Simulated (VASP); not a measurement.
# HfS2 in VASP: a series of runs

The runs below take HfS2 through single point, with PBE+D3(BJ).

All numbers are computed with VASP 6.6.1; they aren't measurements. Logs are shortened: lines on timing, memory, paths and dates and some standing lists are left out, and cuts for length are marked.

## (1) The slab as given

The cell holds a slab with vacuum, 3 atoms: a = 3.618 Å, b = 3.618 Å, c = 32.000 Å, α = 90.00°, β = 90.00°, γ = 120.00°.

The cell was built by a generator and needn't be a form met in nature.

## (2) Single point, PBE+D3(BJ)

INCAR reads:

```
SYSTEM = HfS2
ALGO = Normal
DIPOL = 0.5 0.5 0.500
EDIFF = 1E-6
ENCUT = 520
GGA = PE
IDIPOL = 3
ISIF = 2
ISMEAR = 0
IVDW = 12
LASPH = .True.
LCHARG = .False.
LDIPOL = .True.
LREAL = .False.
LWAVE = .False.
NBANDS = 18
NELM = 100
PREC = Accurate
SIGMA = 0.02
```

KPOINTS reads:

```
k-points
0
Gamma
  9 9 1
  0 0 0
```

POSCAR reads:

```
HfS2
1.0
    3.6183553018      0.0000000000      0.0000000000
   -1.8091776509      3.1335876113      0.0000000000
    0.0000000000      0.0000000000     32.0000000000
Hf S
1 2
Direct
    0.0000000000      0.0000000000      0.5000000000
    0.3333333333      0.6666666667      0.5454830289
    0.6666666667      0.3333333333      0.4545169711
```

Potentials or basis: VASP PAW PBE potentials, release 64 (Hf_pv, S).

On the command line:

```console
$ cat potpaw_PBE.64/Hf_pv/POTCAR potpaw_PBE.64/S/POTCAR > POTCAR
$ mpirun -np 1 vasp_std > vasp.out
```

OUTCAR:

```text
SYSTEM = HfS2
   EDIFF = 1E-6
   ENCUT = 520
   GGA = PE
   ISIF = 2
   ISMEAR = 0
   IVDW = 12
   LASPH = .True.
   LREAL = .False.
   NELM = 100
   PREC = Accurate
 IVDW          = 12

 ion  position               nearest neighbor table
   1  0.000  0.000  0.500-   2 2.55   3 2.55   3 2.55   2 2.55   3 2.55   2 2.55
   2  0.333  0.667  0.545-   1 2.55   1 2.55   1 2.55
   3  0.667  0.333  0.455-   1 2.55   1 2.55   1 2.55

  LATTYP: Found a hexagonal cell.
 ALAT       =     3.6183553018
 C/A-ratio  =     8.8437970655

  Lattice vectors:

 A1 = (   3.6183553018,   0.0000000000,   0.0000000000)
 A2 = (  -1.8091776509,   3.1335876113,   0.0000000000)
 A3 = (   0.0000000000,   0.0000000000,  32.0000000000)

Analysis of symmetry for initial positions (statically):
=====================================================================
 Subroutine PRICEL returns:
 Original cell was already a primitive cell.

 Routine SETGRP: Setting up the symmetry group for a
 hexagonal supercell.

 Subroutine GETGRP returns: Found 12 space group operations
 (whereof 12 operations were pure point group operations)
 out of a pool of 24 trial point group operations.

The static configuration has the point symmetry D_3d.

Analysis of symmetry for dynamics (positions and initial velocities):
=====================================================================
 Subroutine PRICEL returns:
 Original cell was already a primitive cell.

 Routine SETGRP: Setting up the symmetry group for a
 hexagonal supercell.

 Subroutine GETGRP returns: Found 12 space group operations
 (whereof 12 operations were pure point group operations)
 out of a pool of 24 trial point group operations.

The dynamic configuration has the point symmetry D_3d.

 Subroutine INISYM returns: Found 12 space group operations
 (whereof 12 operations are pure point group operations),
 and found     1 'primitive' translations

----------------------------------------------------------------------------------------

                                     Primitive cell

  volume of cell :     362.8299

  direct lattice vectors                    reciprocal lattice vectors
     3.618355302  0.000000000  0.000000000     0.276368658  0.159561519  0.000000000
    -1.809177651  3.133587611  0.000000000     0.000000000  0.319123039  0.000000000
     0.000000000  0.000000000 32.000000000     0.000000000  0.000000000  0.031250000

  length of vectors
     3.618355302  3.618355302 32.000000000     0.319123039  0.319123039  0.031250000

  position of ions in fractional coordinates (direct lattice)
     0.000000000  0.000000000  0.500000000
     0.333333333  0.666666667  0.545483029
     0.666666667  0.333333333  0.454516971

  ion indices of the primitive-cell ions
   primitive index   ion index
                 1           1
                 2           2
                 3           3

----------------------------------------------------------------------------------------

 KPOINTS: k-points

Automatic generation of k-mesh.
 Grid dimensions read from file:
 generate k-points for:    9    9    1

 Generating k-lattice:

  Cartesian coordinates                     Fractional coordinates (reciprocal lattice)
     0.030707629  0.017729058  0.000000000     0.111111111  0.000000000  0.000000000
     0.000000000  0.035458115  0.000000000     0.000000000  0.111111111  0.000000000
     0.000000000  0.000000000  0.031250000     0.000000000  0.000000000  1.000000000

  Length of vectors
     0.035458115  0.035458115  0.031250000

  Shift w.r.t. Gamma in fractional coordinates (k-lattice)
     0.000000000  0.000000000  0.000000000

 Subroutine IBZKPT returns following result:
 ===========================================

 Found     12 irreducible k-points:

 Following reciprocal coordinates:
            Coordinates               Weight
  0.000000  0.000000  0.000000      1.000000
  0.111111  0.000000  0.000000      6.000000
  0.222222  0.000000  0.000000      6.000000
  0.333333  0.000000  0.000000      6.000000
  0.444444  0.000000  0.000000      6.000000
  0.111111  0.111111  0.000000      6.000000
  0.222222  0.111111  0.000000     12.000000
  0.333333  0.111111  0.000000     12.000000
  0.444444  0.111111  0.000000      6.000000
  0.222222  0.222222  0.000000      6.000000
  0.333333  0.222222  0.000000     12.000000
  0.333333  0.333333  0.000000      2.000000
   k-points           NKPTS =     12   k-points in BZ     NKDIM =     12   number of bands    NBANDS=     18
   number of dos      NEDOS =    301   number of ions     NIONS =      3
   total plane-waves  NPLWV = 188160
   dimension x,y,z NGX =    28 NGY =   28 NGZ =  240
   dimension x,y,z NGXF=    56 NGYF=   56 NGZF=  480
   ions per type =               1   2
   NGX,Y,Z   is equivalent  to a cutoff of  12.86, 12.86, 12.47 a.u.
   NGXF,Y,Z  is equivalent  to a cutoff of  25.73, 25.73, 24.94 a.u.
 SYSTEM =  HfS2
   PREC   = accura    normal or accurate (medium, high low for compatibility)
   ISTART =      0    job   : 0-new  1-cont  2-samecut
   ICHARG =      2    charge: 1-file 2-atom 10-const
   ISPIN  =      1    spin polarized calculation?
   LNONCOLLINEAR =      F non collinear calculations
   LSORBIT =      F    spin-orbit coupling
   LASPH  =      T    aspherical Exc in radial PAW
   ENCUT  =  520.0 eV  38.22 Ry    6.18 a.u.   6.73  6.73 59.50*2*pi/ulx,y,z
   NELM   =    100;   NELMIN=  2; NELMDL= -5     # of ELM steps
   EDIFF  = 0.1E-05   stopping-criterion for ELM
   LREAL  =      F    real-space projection
   EDIFFG = 0.1E-04   stopping-criterion for IOM
   NSW    =      0    number of steps for IOM
   IBRION =     -1    ionic relax: 0-MD 1-quasi-New 2-CG
   NFREE  =      0    steps in history (QN), initial steepest desc. (CG)
   ISIF   =      2    stress and relaxation
   ISYM   =      2    0-nonsym 1-usesym 2-fastsym
   POTIM  = 0.5000    time-step for ionic-motion
   TEBEG  =    0.0;   TEEND  =   0.0 temperature during run
   PSTRESS=    0.0 pullay stress
   NELECT =      22.0000    total number of electrons
   NUPDOWN=      -1.0000    fix difference up-down
   EMIN   =  10.00;   EMAX   =-10.00  energy-range for DOS
   EFERMI =   0.00;   METHOD = LEGACY
   ISMEAR =     0;   SIGMA  =   0.02  broadening in eV -4-tet -1-fermi 0-gaus
   EFERMI_NEDOS =   21; number of points for ismear=-14 and -15
   IALGO  =     38    algorithm
   IMIX   =      4    mixing-type and parameters
     AMIX     =   0.40;   BMIX     =  1.00
     AMIX_MAG =   1.60;   BMIX_MAG =  1.00
  volume/ion in A,a.u.               =     120.94       816.17
  Fermi-wavevector in a.u.,A,eV,Ry     =   0.643154  1.215384  5.628003  0.413647
  Thomas-Fermi vector in A             =   1.710060
   LORBIT       =      0    0 simple, 1 ext, 2 COOP (PROOUT), +10 PAW based schemes
   GGA     = PE    functional components
   LHFCALC =     F    Hartree Fock is set to
   AEXX    =    0.0000 exact exchange contribution
   IVDW    =    12    specifies the selected vdW correction
   LEPSILON=     F    determine dielectric tensor
   LRPA    =     F    only Hartree local field effects (RPA)
 non-spin polarized calculation
 Gauss-broadening in eV      SIGMA  =   0.02
  energy-cutoff  :      520.00
  volume of cell :      362.83
 maximum number of plane-waves:      9795
 NGX is ok and might be reduce to    28
   NGX = 13   NGY = 13   NGZ =119

 dipolmoment           0.000000      0.000000      0.000000 electrons x Angstroem

 number of electron      22.0000001 magnetization

 dipolmoment           0.000000      0.000000     -0.000000 electrons x Angstroem

 Free energy of the ion-electron system (eV)
  ---------------------------------------------------
  ext. energy  EPLUGINS =         0.00000000
  ---------------------------------------------------
  free energy    TOTEN  =       -22.91955132 eV

  energy without entropy =      -22.91955132  energy(sigma->0) =      -22.91955132

 E-fermi :  -4.3876     XC(G=0):  -2.1015

 val. band max:       -4.5878360487   @ k =   0.0000   0.0000   0.0000
 cond. band min:      -3.3412422979   @ k =   0.4444   0.0000   0.0000
 fundamental gap:      1.2465937508
 Fermi energy:        -4.3875769654

 k-point     1 :       0.0000    0.0000    0.0000
  band No.  band energies     occupation
      1     -35.2435      2.00000
      2     -35.1313      2.00000
      3     -35.1313      2.00000
      4     -17.4354      2.00000
      5     -16.0489      2.00000
      6      -8.7013      2.00000
[... 10 lines left out ...]
     17       1.3661      0.00000
     18       1.6140      0.00000

 k-point     2 :       0.1111    0.0000    0.0000
  band No.  band energies     occupation
      1     -35.2390      2.00000
      2     -35.1548      2.00000
      3     -35.1366      2.00000
      4     -17.2932      2.00000
      5     -16.0565      2.00000
      6      -8.5438      2.00000
[... 10 lines left out ...]
     17       1.1577      0.00000
     18       1.6403      0.00000

 k-point     3 :       0.2222    0.0000    0.0000
  band No.  band energies     occupation
      1     -35.2280      2.00000
      2     -35.2132      2.00000
      3     -35.1499      2.00000
      4     -16.9160      2.00000
      5     -16.0711      2.00000
      6      -8.2113      2.00000
[... 10 lines left out ...]
     17       1.9820      0.00000
     18       2.2734      0.00000

 k-point     4 :       0.3333    0.0000    0.0000
  band No.  band energies     occupation
      1     -35.2799      2.00000
      2     -35.2140      2.00000
      3     -35.1650      2.00000
      4     -16.4851      2.00000
      5     -16.0360      2.00000
      6      -8.6099      2.00000
[... 123 lines left out ...]
      4     -16.2292      2.00000
      5     -16.0739      2.00000
      6      -8.4302      2.00000
[... 10 lines left out ...]
     17       3.1929      0.00000
     18       3.4394      0.00000

 k-point    11 :       0.3333    0.2222    0.0000
  band No.  band energies     occupation
      1     -35.2972      2.00000
      2     -35.2238      2.00000
      3     -35.2018      2.00000
      4     -16.0999      2.00000
      5     -15.9294      2.00000
      6      -8.7414      2.00000
[... 10 lines left out ...]
     17       3.1396      0.00000
     18       3.4993      0.00000

 k-point    12 :       0.3333    0.3333    0.0000
  band No.  band energies     occupation
      1     -35.2675      2.00000
      2     -35.2675      2.00000
      3     -35.1998      2.00000
      4     -15.9678      2.00000
      5     -15.9678      2.00000
      6      -8.3262      2.00000
[... 10 lines left out ...]
     17       3.3610      0.00000
     18       4.5699      0.00000

------------------------ aborting loop because EDIFF is reached ----------------------------------------

 vacuum level on the upper side and lower side of the slab       (xc-potential included)        -0.006        -0.006

 Edisp (eV)   -0.68518

 E8    (eV) :    -0.3147

  FORCE on cell =-STRESS in cart. coord.  units (eV):
  Direction    XX          YY          ZZ          XY          YZ          ZX
  --------------------------------------------------------------------------------------
  -------------------------------------------------------------------------------------
  Total      -0.26409    -0.26409    -0.21758    -0.00000     0.00000    -0.00000
  in kB      -1.16617    -1.16617    -0.96079    -0.00000     0.00000    -0.00000
  external pressure =       -1.10 kB  Pullay stress =        0.00 kB

 VOLUME and BASIS-vectors are now :
 -----------------------------------------------------------------------------
  energy-cutoff  :      520.00
  volume of cell :      362.83
      direct lattice vectors                 reciprocal lattice vectors
     3.618355302  0.000000000  0.000000000     0.276368658  0.159561519  0.000000000
    -1.809177651  3.133587611  0.000000000     0.000000000  0.319123039  0.000000000
     0.000000000  0.000000000 32.000000000     0.000000000  0.000000000  0.031250000

 POSITION                                       TOTAL-FORCE (eV/Angst)
 -----------------------------------------------------------------------------------
      0.00000      0.00000     16.00000         0.000000      0.000000     -0.000000
     -0.00000      2.08906     17.45546         0.000000      0.000000     -0.068193
      1.80918      1.04453     14.54454        -0.000000      0.000000      0.068193
 -----------------------------------------------------------------------------------
    total drift:                                0.000000     -0.000000     -0.000000

  FREE ENERGIE OF THE ION-ELECTRON SYSTEM (eV)
  ---------------------------------------------------
  free  energy   TOTEN  =       -23.6047354332 eV

  energy  without entropy=      -23.6047354332  energy(sigma->0) =      -23.60473543

 vacuum level on the upper side and lower side of the slab         1.752         1.752
```

It took 82 s on 1 thread of Intel Xeon 6975P-C (Granite Rapids), shared host; peak memory 0.48 GiB.

Results:

| Quantity | Value |
| --- | --- |
| Free energy | -23.6047 eV |
| Largest force | 0.068 eV/Å |
| Band gap on the k mesh | 1.25 eV, indirect (least direct gap 2.08 eV) |
| Dispersion energy per atom | -0.228 eV |

Forces on the atoms (eV/Å):
```
Hf   0.000  0.000  0.000
S    0.000  0.000 -0.068
S    0.000  0.000  0.068
```

Caveat: spin-orbit coupling is left out, which moves the levels of the heavy elements.

## (3) Single point, PBE+D3(BJ)

This run uses another cell than the first one, of 121.21 Å³/atom, 1.002 times its volume.

INCAR reads:

```
SYSTEM = HfS2
PREC = Accurate ; ENCUT = 520
EDIFF = 1E-7 ; ISMEAR = 0
SIGMA = 0.02 ; LREAL = .False.
LASPH = .True. ; NELM = 80
ALGO = Normal ; ISIF = 2
LWAVE = .False. ; LCHARG = .False.
LDIPOL = .True. ; IDIPOL = 3
DIPOL = 0.5 0.5 0.500 ; GGA = PE
IVDW = 12 ; NBANDS = 18
```

KPOINTS reads:

```
Automatic mesh
0
Gamma
  9 9 1
  0 0 0
```

POSCAR reads:

```
HfS2
1.0
    3.6223259396      0.0000000000      0.0000000000
   -1.8111629698      3.1370262845      0.0000000000
    0.0000000000      0.0000000000     32.0000000000
Hf S
1 2
Direct
    0.0000000000      0.0000000000      0.5000000000
    0.3333333333      0.6666666667      0.5453999280
    0.6666666667      0.3333333333      0.4546000720
```

Potentials or basis: VASP PAW PBE potentials, release 64 (Hf_pv, S).

On the command line:

```console
$ cat potpaw_PBE.64/Hf_pv/POTCAR potpaw_PBE.64/S/POTCAR > POTCAR
$ mpirun -np 1 vasp_std > vasp.out
```

Wall time 96 s (1 thread of Intel Xeon 6975P-C (Granite Rapids), shared host); peak memory 0.46 GiB.

It converged, with:

| Property | Result |
| --- | --- |
| Free energy | -23.6045 eV |
| Largest force | 0.058 eV/Å |
| Band gap on the k mesh | 1.26 eV, indirect (least direct gap 2.08 eV) |
| Dispersion energy per atom | -0.228 eV |

Forces on the atoms (eV/Å):
```
Hf   0.000  0.000  0.000
S    0.000  0.000 -0.058
S    0.000  0.000  0.058
```

Levels at points of the mesh, in eV from the valence-band top:
```tsv
k point	band 7	band 8	band 9	band 10	band 11	band 12	band 13	band 14	band 15	band 16
(0.00, 0.00, 0.00)	-2.59	-2.59	-0.91	0.00	0.00	2.08	2.08	2.78	5.33	5.72
```

Caveat: spin-orbit coupling is left out, which moves the levels of the heavy elements.
